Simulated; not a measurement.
A relaxed cell of Zn₃CdSe₄ is given with its symmetry left out. The cell was found from a structure generator's guess, not taken from experiment.

Computed with DFT PBE, scalar-relativistic, plane waves, PAW. Cutoff 420 eV, Γ-centred mesh, Gaussian smearing, no spin polarisation.

```yaml
crystal:
  lattice:
    - [4.11995, 0.00000, 0.00000]
    - [0.00000, 4.11995, 0.00000]
    - [0.00000, 0.00000, 11.77889]
  atoms:
    - { symbol: Zn, position: [0.00000, 0.00000, 0.00000] }
    - { symbol: Zn, position: [0.50000, 0.50000, 0.76096] }
    - { symbol: Zn, position: [0.50000, 0.50000, 0.23904] }
    - { symbol: Cd, position: [0.00000, 0.00000, 0.50000] }
    - { symbol: Se, position: [0.50000, 0.00000, 0.88052] }
    - { symbol: Se, position: [0.00000, 0.50000, 0.64234] }
    - { symbol: Se, position: [0.50000, 0.00000, 0.35766] }
    - { symbol: Se, position: [0.00000, 0.50000, 0.11948] }
```

The zero of energy is the elements' standard structures at the same level; no fitted shifts are applied.

(1) What space group does it have?

(2) How far does it lie from the elements in energy?

(3) Is it a metal?

## Answers

(1) P-4m2 (No. 115), with Zn and Cd ordered on zinc blende sites. Conventional cell: a = 4.120 Å, c = 11.779 Å. Around Zn on a site of symmetry -4m2 lie 4 Se at 2.49 Å; around Zn on a site of symmetry 2mm lie 4 Se at 2.49–2.50 Å; Cd has 4 Se at 2.66 Å; around Se on its first site lie 4 Zn at 2.49–2.50 Å; 1 more site not described.

(2) −0.684 eV/atom. It lies below the elements, which doesn't yet make it stable against other compounds or structures.

(3) No, the gap on the 8×8×4 mesh is 0.89 eV.

The last run used an 8×8×4 mesh (in the run's order of axes) for its 8-atom cell and Gaussian smearing of 0.02 eV. Kohn–Sham gaps at this level usually fall short of measured ones. The reference form of Se is held partly by dispersion forces, which this level lacks. Symmetry constrained the relaxation, so the result can be a saddle point.

Wall times with 8 atoms in the input, where recorded: PBE single point, 13 s; PBE cell relaxation (2 runs), 73 s to 5.4 min each. They ran on one thread of Arm Neoverse V2. Launch command: `dft run input.yaml --threads 1 --pin off --max-ram 2560MiB --backend cpu --events-out ev --progress --plain --runs-dir out`. This isn't a like-for-like benchmark. The hosts were shared with other jobs. The program was a development build.
